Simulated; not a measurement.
Level of theory: DFT PBE, scalar-relativistic, plane waves, PAW. Cutoff 420 eV, Γ-centred meshes of about 0.25 Å⁻¹ or finer for metals and 0.3 Å⁻¹ for insulators (2π included), Gaussian smearing. No spin polarisation.

These are static total energies at zero pressure.

Two forms of GaSb₃ were relaxed alike.

A.

```
Ga Sb
1.0
     3.03186    0.00000    0.00000
     0.00000    3.19507    0.00000
     0.00000    0.00000   11.21022
Ga Sb
1 3
Cartesian
  0.0000 0.0000 0.0000
  0.0000 1.5975 2.6447
  0.0000 0.0000 5.6051
  0.0000 1.5975 8.5655
```

B.

```
Ga Sb
1.0
    -3.01957    3.01957    3.01957
     3.01957   -3.01957    3.01957
     3.01957    3.01957   -3.01957
Ga Sb
1 3
Direct
  0.00000 0.00000 0.00000
  0.00000 0.50000 0.50000
  0.50000 0.00000 0.50000
  0.50000 0.50000 0.00000
```

Question: Which form is favoured at zero pressure, and by what margin per atom?

Answer: B is lower, by 80 meV/atom. A has space group Pmmm (No. 47), 27.1 Å³/atom and no gap on its mesh; B has space group Im-3m (No. 229), 27.5 Å³/atom and no gap. Counting Sb atoms around Ga (those within 1.25 times the shortest such distance or 1.15 times the sum of covalent radii, 1.27 where that leaves under three; the shortest distance is added where it exceeds 1.18 times the sum of covalent radii), A has Ga 4 from 3.1 Å and B has Ga 6. A holds Sb–Sb nets (shortest 3.03 Å); B holds Sb–Sb bonds in all directions (shortest 3.02 Å). Even the lower one lies +0.07 eV/atom against the reference forms of the elements (uncorrected), so neither is stable at this level. Both come from trial cells of a structure search.

These runs have no spin–orbit coupling, which can matter for Sb. B has imaginary phonons (to 68i cm⁻¹ on its k mesh, which matters in a metal), so it may be a saddle point. Other cells relaxed within their symmetry can be saddle points.

Wall time of the runs, where recorded: PBE cell relaxation (2 runs, 4 atoms), 26 s to 3.6 min each on one thread; PBE phonon run, 3.7 min on 3 threads. They ran on Arm Neoverse V2. Launch command of the longest: `dft run input.yaml --threads 3 --pin off --max-ram 7680MiB --backend cpu --events-out ev --progress --plain --runs-dir out`. Each time covers all that its run computed. The hosts were shared, and the program was a development build.
